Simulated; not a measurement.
## GaNiF6, single run

The input file (plane waves):

```yaml
crystal:
  lattice:
    - [2.582688, 4.318397, 0.014624]
    - [-2.512339, 4.277781, -0.050622]
    - [-2.477689, 1.393878, 4.462803]
  atoms:
    - { symbol: Ni, position: [0.523396, 0.992945, 0.541608], spin: 1.7 }
    - { symbol: Ga, position: [8.8e-05, 0.019369, 0.019852] }
    - { symbol: F, position: [0.409008, 0.589422, 0.217574] }
    - { symbol: F, position: [0.989574, 0.129949, 0.263645] }
    - { symbol: F, position: [0.845513, 0.729064, 0.271694] }
    - { symbol: F, position: [0.58858, 0.434581, 0.760606] }
    - { symbol: F, position: [0.91819, 0.862625, 0.690329] }
    - { symbol: F, position: [0.211013, 0.182721, 0.770193] }
kpoints:
  mp_grid: { grid: [4, 5, 4], shift: [0.5, 0.0, 0.5] }
magnetization:
  spin_polarized: true
scf:
  occupations: { method: fermi_dirac, width: 0.001 }
hamiltonian:
  pseudopotentials: { kind: paw }
  xc: pbe
  hubbard:
    projectors: all-electron-ortho-atomic
    sites: [{ species: Ni, l: d, u_eff: 6.14 }]
basis:
  ecutwfc: 420
output:
  forces: true
  stress: true
  eigenvalues: true
```

Launch command:

```bash
dft run input.yaml --threads 1 --pin off --max-ram 2560MiB --backend cpu --events-out ev --progress --plain --runs-dir out
```

Origin of the cell: a cell with some sites substituted, so it need not be a known compound.

Output (shortened):

```
Ni: projections on atomic orbitals take those of the free atom [Ne] 3s2 3p6 3d8 4s2, of charge +0.00 (hamiltonian.pseudopotentials.projection_atoms); the dataset's partial waves leave at most […]
Ga: projections on atomic orbitals take those of the free atom [Ar] 3d10 4s2 4p1, of charge +0.00 (hamiltonian.pseudopotentials.projection_atoms); the dataset's partial waves leave at most 1. […]
F: projections on atomic orbitals take those of the free atom [He] 2s2 2p5, of charge +0.00 (hamiltonian.pseudopotentials.projection_atoms); the dataset's partial waves leave at most 1.6e-8 o […]
Pseudopotentials: kind: paw
Pseudopotential: Ni, paw, valence charge 18, recommended cutoff 420 eV (normal), Ni.paw
Pseudopotential: Ga, paw, valence charge 13, recommended cutoff 420 eV (normal), Ga.paw
Pseudopotential: F, paw, valence charge 7, recommended cutoff 420 eV (normal), F.paw
Functional definition: PBE
  exchange = pbe_x(kappa = kappa, mu = beta*pi^2/3)
  correlation = pbe_c(beta = beta)
Crystal: 8 atoms, lattice volume = 98.552 Å³
Basis set: ecut = 420 eV, 1917 PW (Γ), exchange–correlation on 72×72×72 points (8 copies of the dense FFT grid, shifted against one another)
[… 12 lines left out …]
Initial density: superposition of atomic densities (chi_scale 0.1, normalization cell, long waves kept (reshape's long-wave potential 0.14 eV rms))
Starting moments: Σ|m| = 1.7 μB on 1 of 8 sites
Functional: x = pbe(κ = 0.804, μ = 0.219515), c = pbe(β = 0.066725)
SCF iter   1: F=—  HF=-14495.170835 eV  Δρ=2.69e-1  dr2=1.31e2  dr2_m=5.77e0  M=0.126 μB ∫|m|=0.165 μB
SCF iter   2: F=—  HF=-14471.563903 eV  Δρ=1.58e-1  dr2=5.78e1  dr2_m=2.35e0  M=0.611 μB ∫|m|=0.653 μB  defer=350
SCF iter   3: F=—  HF=-14466.321319 eV  Δρ=7.33e-2  dr2=8.83e0  dr2_m=6.86e-1  M=1.643 μB ∫|m|=1.781 μB  defer=360
SCF iter   4: F=—  HF=-14465.142130 eV  Δρ=5.79e-2  dr2=4.50e0  dr2_m=3.93e-1  M=1.775 μB ∫|m|=2.033 μB  defer=368
SCF iter   5: F=—  HF=-14465.483882 eV  Δρ=4.38e-2  dr2=4.01e0  dr2_m=7.51e-2  M=2.000 μB ∫|m|=2.108 μB  defer=371
SCF iter   6: F=—  HF=-14466.335248 eV  Δρ=5.48e-2  dr2=4.06e0  dr2_m=4.95e-1  M=2.700 μB ∫|m|=2.718 μB  defer=371
SCF iter   7: F=—  HF=-14466.707148 eV  Δρ=3.34e-2  dr2=2.17e0  dr2_m=7.93e-2  M=1.983 μB ∫|m|=2.094 μB  defer=356
SCF iter   8: F=—  HF=-14466.819575 eV  Δρ=2.92e-2  dr2=8.29e-1  dr2_m=2.96e-1  M=2.950 μB ∫|m|=2.966 μB  defer=356
SCF iter   9: F=—  HF=-14467.173679 eV  Δρ=3.12e-2  dr2=9.23e-1  dr2_m=2.78e-1  M=3.000 μB ∫|m|=3.026 μB  defer=353
SCF iter  10: F=—  HF=-14467.294109 eV  Δρ=1.56e-2  dr2=1.59e-1  dr2_m=1.05e-1  M=3.000 μB ∫|m|=3.034 μB  defer=354
[… 21 lines left out …]
SCF iter  32: F=—  HF=-14467.383378 eV  Δρ=1.74e-5  dr2=2.30e-7  dr2_m=5.94e-8  M=3.000 μB ∫|m|=3.054 μB  defer=357
SCF iter  33: F=—  HF=-14467.383378 eV  Δρ=2.40e-5  dr2=4.78e-7  dr2_m=1.00e-7  M=3.000 μB ∫|m|=3.054 μB  defer=357
SCF iter  34: F=—  HF=-14467.383378 eV  Δρ=3.98e-5  dr2=1.38e-6  dr2_m=3.15e-7  M=3.000 μB ∫|m|=3.054 μB  defer=357  recentre
SCF iter  35: F=—  HF=-14467.383379 eV  Δρ=6.27e-5  dr2=3.38e-6  dr2_m=7.94e-7  M=3.000 μB ∫|m|=3.054 μB  defer=357
SCF iter  36: F=—  HF=-14467.383379 eV  Δρ=1.89e-5  dr2=3.18e-7  dr2_m=7.21e-8  M=3.000 μB ∫|m|=3.054 μB  defer=357
SCF iter  37: F=—  HF=-14467.383380 eV  Δρ=1.87e-5  dr2=2.83e-7  dr2_m=6.40e-8  M=3.000 μB ∫|m|=3.054 μB  defer=357
SCF iter  38: F=—  HF=-14467.383380 eV  Δρ=2.56e-5  dr2=7.09e-7  dr2_m=9.37e-8  M=3.000 μB ∫|m|=3.054 μB  defer=357
SCF iter  39: F=—  HF=-14467.383381 eV  Δρ=2.65e-5  dr2=6.50e-7  dr2_m=1.31e-7  M=3.000 μB ∫|m|=3.054 μB  defer=357
SCF iter  40: F=—  HF=-14467.383381 eV  Δρ=1.16e-5  dr2=1.08e-7  dr2_m=2.54e-8  M=3.000 μB ∫|m|=3.054 μB  defer=357
SCF iter  41: F=-14467.383381 eV  HF=-14467.383381 eV  Δρ=8.64e-6  dr2=6.15e-8  dr2_m=1.46e-8  M=3.000 μB ∫|m|=3.054 μB
an SCF towards the filling of the open d shells in which the orbitals that avoid the neighbouring atoms hold both spins ahead of the others, with the run's symmetry operations kept, reached no lower state that the run goes on to. […]
SCF converged after 41 iterations
Magnetization: 3.0000 μB (38.0000 up, 35.0000 down)
Absolute magnetization: 3.0526 μB (∫|ρ↑−ρ↓|, with the PAW one-centre terms)
Spin contamination: 0.0025 ħ² per cell (⟨S²⟩ above its minimum at these occupations)
Per-site moments (μB) at R_I (Å): [(1.696817, 0.743628), (0.003642, 0.663413), (0.192153, 0.780472), (0.128081, 0.663413), (0.254024, 0.804754), (0.128001, 0.790801), (0.233294, 0.743628), (0.098773, 0.761913)]
Free energy (F): -14467.383381 eV
Harris-Foulkes:  -14467.383381 eV  (|F-HF|=1.58e-8)
Internal energy: -14467.383350 eV  (E = F + TS)
E sigma→0 (E₀):  -14467.383365 eV
Entropy (-TS):   -0.000031 eV (-0.004 meV/atom)
Fermi energy:    2.061233 eV
--- Per-component energies (eV) ---
  E_band       = -896.122628
  E_kinetic    = 1618.454569
  E_local      = -10432.907473  (includes V_loc(G=0)·N_el)
  E_nonlocal   = 1520.691221
  E_hartree    = 4270.691133
  E_xc         = -621.416409
  E_vxc        = -766.323768  (∫ρ·V_xc dr)
  E_hubbard    = 0.538538  (on-site DFT+U / exact-exchange correction)
  E_vhub       = -23.885038  (the Hubbard potential's part of the band-sum identity)
  E_paw        = -4834.731955  (= ΣΔE_a)
  E_vpaw       = -1353.549006  (= ΣTr[D̂ρ^β])
  E_aug_tail   = 0.012907  (compensation charges beyond the density's cutoff)
  E_ewald      = -5988.715880
  E_smearing   = -0.000031  (= −TS)
  Σ components = -14467.383381   (vs F -14467.383381, Δ=0.00e0)
--- Forces (eV/Å), atoms counted from 1 ---
  atom   1  Ni    -0.932218    -1.549024    -0.642577
  atom   2  Ga     3.548722    -4.097994    -4.462754
  atom   3  F      0.562944    -1.110266     0.548495
  atom   4  F     -3.440922     4.829093     4.181478
  atom   5  F     -0.524304    -0.329126    -0.494098
  atom   6  F     -0.246461     0.963364    -0.245676
  atom   7  F     -0.070937     0.828043     1.922553
  atom   8  F      1.103205     0.465844    -0.807531
  max |Σ_I F_I| component: 1.09e-4 eV/Å
--- Stress (GPa, compression-positive) ---
        3.753592      -2.542004      -5.305912
       -2.541713       6.564674       7.815097
       -5.305928       7.815322      10.450428
  P = ⅓ Tr σ = 6.9229 GPa (69.229 kbar)
Occupation matrices written to <dir>
```

Caveats: one start, so the magnetic state may not be the lowest; the k mesh is coarse if the cell is a metal.

Time: 5.4 min on 1 thread of Arm Neoverse V2, with other jobs on the host, peak memory 1.2 GiB, from the program's own first density.
